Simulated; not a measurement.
Computed with DFT PBE, scalar-relativistic, plane waves, PAW. Settings: cutoff 420 eV, Γ-centred meshes spaced at most about 0.3 Å⁻¹, and about 0.25 Å⁻¹ or finer for metals (2π included), Gaussian smearing. No spin polarisation.

Each guess is relaxed in cell and atoms at zero pressure, on a coarse mesh first where it starts far from rest and then on a converged one. The steps can't lower the symmetry of the start, but it can rise. Energies are static (0 K, no zero-point motion).

Two unrelaxed guesses for CdTeSe₄:

A.

```
CELL_PARAMETERS angstrom
5.65276 0.00000 0.00000
-2.82638 4.89543 0.00000
0.00000 0.00000 4.24038
ATOMIC_POSITIONS crystal
Cd 0.00000 0.00000 0.00000
Te 0.00000 0.00000 0.50000
Se 0.33333 0.66667 0.00000
Se 0.66667 0.33333 0.00000
Se 0.33333 0.66667 0.50000
Se 0.66667 0.33333 0.50000
```

B.

```
CELL_PARAMETERS angstrom
3.44922 0.00000 0.00000
0.00000 3.44922 0.00000
0.00000 0.00000 12.99774
ATOMIC_POSITIONS crystal
Cd 0.00000 0.00000 0.50000
Te 0.00000 0.00000 0.00000
Se 0.50000 0.50000 0.36453
Se 0.50000 0.50000 0.86434
Se 0.50000 0.50000 0.13566
Se 0.50000 0.50000 0.63547
```

Question: Where do they end, and which end is lower?

Answer: B ends lower, by 36 meV/atom. A: P6/mmm at 19.6 Å³/atom → P6/mmm at 23.7 Å³/atom; B: P4/mmm at 25.8 Å³/atom → P4/mmm at 26.8 Å³/atom. Counting Se or Te atoms around Cd (for each partner element, those within 1.25 times its shortest distance or 1.15 times the sum of covalent radii, where it is the nearest in units of that sum or under 1.3; a plus sign parts groups by distance over the sum of covalent radii), the end of A has Cd 2+6 and the end of B has Cd 8. The end of B holds Se–Se pairs (shortest 2.45 Å); in the end of A the shortest Se–Se distance is 2.83 Å, near bonding range too. End of A. Conventional cell: a = 5.388 Å, c = 5.656 Å. Cd has 2 Te at 2.83 Å and 6 Se at 3.11 Å; Te has 2 Cd at 2.83 Å and 6 Se at 3.11 Å; around Se on its first site lie 2 Se at 2.83 Å, 3 Se at 3.11 Å and 3 Cd at 3.11 Å; 1 more site not described. End of B. Conventional cell: a = 3.828 Å, c = 10.957 Å. Cd is surrounded by 8 Se at 3.08 Å and 4 Cd at 3.83 Å; Te is surrounded by 8 Se at 3.12 Å and 4 Te at 3.83 Å; Se on its first site is surrounded by 1 Se at 2.45 Å, 1 Se at 2.93 Å and 4 Cd at 3.08 Å; 1 more site not described.

Ends held by symmetry can be saddle points. Even the lowest of the cells shown lies +0.13 eV/atom against the elements. Spin–orbit coupling, which can matter for Te, is left out. Some candidate types were left out of the draw beforehand, so a known form may be missing.
